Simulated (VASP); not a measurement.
Wanted: the native input for a VASP 6.6.1 run.

- Task: single point
- Functional: PBE
- Dispersion: D3(BJ)
- Potentials or basis: VASP PAW PBE potentials, release 64 (Si, O)
- Cutoff: 520 eV
- k mesh: 6 × 10 × 1
- Occupations: gaussian, width 0.05 eV
- Spin: no spin polarisation
- Dipole correction: yes
- Further INCAR settings: ALGO = Fast; EDIFF = 1e-07; NBANDS = 30

The structure of SiO lies in POSCAR:

```
SiO
1.0
    4.4361085895      0.0000000000      0.0000000000
    0.0000000000      2.6750284113      0.0000000000
    0.0000000000      0.0000000000     21.7141017286
Si O
4 4
Direct
    0.1680210654      0.2500000000      0.3042746574
    0.6680210654      0.7500000000      0.2072385980
    0.0013543988     -0.2500000000      0.5786148506
    0.5013543988      0.2500000000      0.4815787913
    0.3919789346      0.7500000000      0.2698897229
   -0.1080210654      0.2500000000      0.2416235326
    0.2253122679      0.2500000000      0.5442299161
   -0.2746877321     -0.2500000000      0.5159637258
```

The cell was built by a generator and needn't be a form met in nature.

The cell isn't the ideal one: upper layer slid by (2/6, 0/6) of the cell.

One way to write it, as run:

INCAR

```
PREC = Accurate
ENCUT = 520
EDIFF = 1E-7
ISMEAR = 0
SIGMA = 0.05
LREAL = F
LASPH = T
NELM = 80
ALGO = Fast
ISIF = 2
LWAVE = F
LCHARG = F
LDIPOL = T
IDIPOL = 3
DIPOL = 0.5 0.5 0.393
GGA = PE
IVDW = 12
NBANDS = 30
```

KPOINTS

```
regular mesh
0
Gamma
  6 10 1
```

Potentials or basis: VASP PAW PBE potentials, release 64 (Si, O).

Command:

```bash
$ cat potpaw_PBE.64/Si/POTCAR potpaw_PBE.64/O/POTCAR > POTCAR
$ mpirun -np 1 vasp_std > vasp.out
```

It gave:

```json
{
  "Largest force": "0.068 eV/Å",
  "Band gap on the k mesh": "0.84 eV, direct",
  "Dispersion energy per atom": "-0.135 eV"
}
```

It took 2.7 min on 1 thread of Intel(R) Xeon(R) 6975P-C (Granite Rapids) (shared host), peak memory 0.41 GiB.
